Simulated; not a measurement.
# SiO₂: 17O NMR of the central transition

Cell: an entry of the Crystallography Open Database (COD), ions relaxed with PBE at fixed cell.

Space group P3_121 (No. 152); a = 4.7750, c = 5.3046 Å, γ = 120.00°.

```csv
site,Wyckoff,site symmetry,x,y,z
Si,3b,.2.,0.4551,0.0000,0.8333
O,6c,1,0.4031,0.2910,0.7335
```

One atom of each set is listed.

Level of theory: DFT, LDA, plane waves and PAW, scalar-relativistic, 420 eV cutoff, Γ-centred 7×7×6 k-points, Fermi–Dirac smearing 0.02 eV.

17O has I = 5/2 and Q = -25.58 mb (Pyykkö 2018); at 21.1 T its Larmor frequency is ν₀ = 121.8 MHz. Only the quadrupole interaction is simulated: positions count from each site's isotropic chemical shift, and J coupling is left out, as are shift anisotropy and dipolar coupling, which fast spinning averages.

Question: Simulate the second-order pattern (fast magic-angle spinning, Gaussian broadening 0.06 kHz) of site O (2 Si at 1.62–1.63 Å, angle 135°).

Answer: The calculation gives C_Q = -5.24 MHz and η = 0.34, so ν_Q = 0.786 MHz and the centre of gravity lies at -11.5 ppm (-1.40 kHz).

```json
{"offset (kHz)": "-3.588", "height": "0"}
{"offset (kHz)": "-3.433", "height": "5"}
{"offset (kHz)": "-3.279", "height": "9"}
{"offset (kHz)": "-3.124", "height": "9"}
{"offset (kHz)": "-2.970", "height": "9"}
{"offset (kHz)": "-2.815", "height": "10"}
{"offset (kHz)": "-2.661", "height": "10"}
{"offset (kHz)": "-2.506", "height": "24"}
{"offset (kHz)": "-2.352", "height": "41"}
{"offset (kHz)": "-2.197", "height": "48"}
{"offset (kHz)": "-2.043", "height": "69"}
{"offset (kHz)": "-1.888", "height": "100"}
{"offset (kHz)": "-1.734", "height": "72"}
{"offset (kHz)": "-1.579", "height": "65"}
{"offset (kHz)": "-1.425", "height": "64"}
{"offset (kHz)": "-1.270", "height": "65"}
{"offset (kHz)": "-1.116", "height": "71"}
{"offset (kHz)": "-0.961", "height": "89"}
{"offset (kHz)": "-0.807", "height": "100"}
{"offset (kHz)": "-0.652", "height": "71"}
{"offset (kHz)": "-0.498", "height": "60"}
{"offset (kHz)": "-0.344", "height": "54"}
{"offset (kHz)": "-0.189", "height": "18"}
{"offset (kHz)": "-0.035", "height": "0"}
```

At O V_zz runs parallel to the line that joins its two neighbours (within 1°).

The largest force is 0.4 eV/Å, so the atoms aren't at the calculated equilibrium and relaxing them would move these values. The cell is 7 % smaller than that of α-quartz at ambient conditions, so the entry probably stands for a crystal under pressure.

Hardware: 4 threads of Intel Xeon Platinum 8488C (Sapphire Rapids) (x86_64; 16 cores open to the job, memory cap 8.0 GiB, no GPU), a shared host with a load of 0.3 a core. Wall time 3 s, CPU time 10 s, peak memory 0.48 GiB.
